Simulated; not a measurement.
As₂Se₃, Sb₂Se₃, Bi₂Se₃: one prototype (tetradymite), with As, Sb, Bi on the same site. Each was relaxed with r2SCAN+rVV10 in a PAW code, and the gaps are read on those cells (d direct, i indirect). Computed values alone, no measurements; non-magnetic cells, some hypothetical.

```tsv
compound	a (Å)	c (Å)	gap, r2SCAN (eV)	gap, HSE06 (eV)	gap, PBE+SOC (eV)
As2Se3	3.771	28.066	0.57 d (Γ)	0.80 d (Γ)	0.32 i ((0.367, -0.477, -0.477) → Γ)
Sb2Se3	4.026	28.991	0.17 d (Γ)	0.30 d (Γ)	0.10 d (Γ)
Bi2Se3	4.142	29.263	0.62 d (Γ)	0.79 d (Γ)	0.20 d (Γ)
```

From As₂Se₃ to Sb₂Se₃, a changes by +0.255 Å and the HSE06 gap by -0.50 eV. From Sb₂Se₃ to Bi₂Se₃, a changes by +0.116 Å and the HSE06 gap by +0.49 eV.

Only the levels marked +SOC include spin-orbit coupling.

Gaps or overlaps of about a tenth of an eV are at the limit of these meshes: between the points read a gap can be smaller or closed.

Coordinates of k points refer to the reciprocal vectors of the primitive cell of the runs.

Time and hardware: 17 of the runs behind this (inputs of 5 atoms) needed 5.5 s to 2.7 min of wall time each (median 41 s), on 2 to 4 threads of AMD EPYC 7R13 (Zen 3) or Arm Neoverse V2 (where recorded), plus one NVIDIA H100 GPU for 2 of the runs. Some hosts were shared with other jobs. The program was a development build.
